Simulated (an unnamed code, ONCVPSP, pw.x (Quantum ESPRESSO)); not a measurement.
## pw.x on fcc Ga: one setting changed

Potential: optimised norm-conserving Vanderbilt (ONCV), ONCVPSP 4.0.1.1 (patched build), PBE; core [Ar] 3d10, reference 4s1 4p2; waves: 4s: rc 1.55 bohr, ncon 3, nbas 6, qcut 4.1 1/bohr, 2 projectors, debl 2 Ha; 4p: rc 2.10 bohr, ncon 3, nbas 7, qcut 4.7 1/bohr, 2 projectors, debl 0.6 Ha; d scattering state at 0.19 Ha: rc 2.00 bohr, ncon 4, nbas 7, qcut 5.2 1/bohr, 1 projector; local part: polynomial inside 1.15 bohr (lpopt 5, dvloc0 0 Ha); core correction: Teter function, fcfact 7.1, rcfact 1.7.

The reference run (k-mesh 13³, cutoffs 50/200 Ry, Fermi–Dirac 0.01 Ry, mixing_beta 0.4, conv_thr 1e-9, no spin) gives 0.49 GPa at 19.025 Å³/atom, where all-electron LAPW gives -0.07 GPa. This run, with its own iteration cap, changes ecutwfc (ecutrho with it) to 5, a wrong or extreme entry chosen on purpose.

```
&control
  calculation='scf', prefix='x', pseudo_dir='./', outdir='./tmp', tstress=.true., disk_io='none'
/
&system
  ibrav=0, nat=1, ntyp=1, ecutwfc=5, ecutrho=20, nbnd=8,
  occupations='smearing', smearing='fd', degauss=0.01
/
&electrons
  conv_thr=1e-09, mixing_beta=0.4, electron_maxstep=70
/
ATOMIC_SPECIES
Ga 1.0 Ga.UPF
CELL_PARAMETERS angstrom
  0.00000000 2.11884029 2.11884029
  2.11884029 0.00000000 2.11884029
  2.11884029 2.11884029 0.00000000
ATOMIC_POSITIONS crystal
Ga 0.0000 0.0000 0.0000
K_POINTS automatic
13 13 13 0 0 0
```

```bash
pw.x < Ga.scf.in > Ga.scf.out
```

Task: How does the run end?

Result: It converges in 6 iterations; the free energy moves by +2.20 eV/atom and the pressure by -15.79 GPa. The result is not a property of the crystal.

```
Message from routine setup:
     using ibrav=0 with symmetry is DISCOURAGED, use correct ibrav instead
     lattice parameter (alat)  =       5.6626  a.u.
     unit-cell volume          =     128.3871 (a.u.)^3
     number of electrons       =         3.00
     number of Kohn-Sham states=            8
     kinetic-energy cutoff     =       5.0000  Ry
     charge density cutoff     =      20.0000  Ry
     scf convergence threshold =      1.0E-09
     Exchange-correlation= PBE
     number of k points=    84  Fermi-Dirac smearing, width (Ry)=  0.0100
     negative rho (up, down):  4.595E-04 0.000E+00
     iteration #  1     ecut=     5.00 Ry     beta= 0.40
     total energy              =      -7.45872672 Ry
     estimated scf accuracy    <       0.00443604 Ry
     iteration #  2     ecut=     5.00 Ry     beta= 0.40
     total energy              =      -7.45847293 Ry
     estimated scf accuracy    <       0.00144506 Ry
     iteration #  3     ecut=     5.00 Ry     beta= 0.40
     total energy              =      -7.45852596 Ry
     estimated scf accuracy    <       0.00000555 Ry
     iteration #  4     ecut=     5.00 Ry     beta= 0.40
     total energy              =      -7.45852639 Ry
     estimated scf accuracy    <       0.00000005 Ry
     iteration #  5     ecut=     5.00 Ry     beta= 0.40
     total energy              =      -7.45852640 Ry
     estimated scf accuracy    <          1.6E-09 Ry
     iteration #  6     ecut=     5.00 Ry     beta= 0.40
     the Fermi energy is     6.6635 ev
!    total energy              =      -7.45852640 Ry
     estimated scf accuracy    <          5.4E-12 Ry
     smearing contrib. (-TS)   =      -0.00211114 Ry
     The total energy is F=E-TS. E is the sum of the following terms:
     one-electron contribution =       3.07062264 Ry
     hartree contribution      =       0.00736506 Ry
     xc contribution           =      -5.38162174 Ry
     ewald contribution        =      -5.15278122 Ry
     convergence has been achieved in   6 iterations
          total   stress  (Ry/bohr**3)                   (kbar)     P=     -153.04
     Message from routine punch:
     Nothing written, as per user request (disk_io='none')
```

The run took about 0.8 s on one core of a shared host (Intel(R) Xeon(R) 6975P-C, 192 threads, 378 GiB, load 44).

The version of Quantum ESPRESSO was 7.5.
